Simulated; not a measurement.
Rb, diamond: geometry optimisation

The calculation used DFT, PBE, plane waves (420 eV) with PAW, scalar-relativistic.

k-point mesh 6×6×6, Fermi-Dirac smearing 0.1 eV, no spin polarisation. Cell and atoms relax.

Starting structure:

```
Rb
1.0
     0.00000    4.89919    4.89919
     4.89919    0.00000    4.89919
     4.89919    4.89919    0.00000
Rb
2
Direct
  0.12500 0.12500 0.12500
  0.87500 0.87500 0.87500
```

Q: The pressure at the start is 0.2 GPa. By how much does the volume change?

A: From 117.59 to 140.44 Å³ per atom, 19.4 %. The final cell has a = 10.396 Å.

Q: How much energy does the relaxation gain?

A: 15.4 meV per atom.

Path of the relaxation (the plane waves are chosen anew near the end, which can shift the energy a little):

```csv
step,E − E(final) (meV/atom),V (Å³/atom),P (GPa),max force (eV/Å)
0,15.36,117.591,0.24,0.000
1,13.22,119.099,0.22,0.000
2,0.40,137.030,0.03,0.000
3,0.03,140.443,0.01,0.000
4,0.00,140.443,0.01,0.000
```

The PBE relaxation behind this (2 atoms in its input) took 20 s (wall time) on one thread of Intel Xeon Platinum 8259CL (Skylake/Cascade Lake). The host was shared, so the time is rough. The program was a development build.
